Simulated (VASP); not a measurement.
A run of VASP 6.6.1 is set up as follows.

File INCAR:

```
SYSTEM = BaO
ALGO = Fast
EDIFF = 1E-6
ENCUT = 520
GGA = PS
ISIF = 2
ISMEAR = 0
LASPH = .True.
LCHARG = .True.
LELF = .True.
LREAL = .False.
LVHAR = .True.
LWAVE = .False.
NBANDS = 15
NELM = 100
PREC = Accurate
SIGMA = 0.05
```

File KPOINTS:

```
k-points
0
Gamma
  6 6 6
  0 0 0
```

POSCAR

```
BaO
1.0
    0.0000000000      2.9306561781      2.9306561781
    2.9306561781      0.0000000000      2.9306561781
    2.9306561781      2.9306561781      0.0000000000
Ba O
1 1
Direct
    0.0000000000      0.0000000000      0.0000000000
    0.2500000000      0.2500000000      0.2500000000
```

Potentials or basis: VASP PAW PBE potentials, release 64 (Ba_sv, O).

Launch:

```sh
$ cat potpaw_PBE.64/Ba_sv/POTCAR potpaw_PBE.64/O/POTCAR > POTCAR
$ mpirun -np 1 vasp_std > vasp.out
```

(1) Predict the band gap on the k mesh.

(2) Estimate the pressure.

Results:

(1) 2.27 eV, indirect (least direct gap 3.58 eV).

(2) 1.8 GPa.

Caveat: the PAW data sets were made with another functional, which shifts forces and pressure a little; spin-orbit coupling is left out, which moves the levels of the heavy elements.

Run time: the PBEsol single point behind this (2 atoms in its input) took 9 s of wall time on one MPI rank of Intel Xeon Platinum 8488C (Sapphire Rapids). The host was shared, so the time is rough.
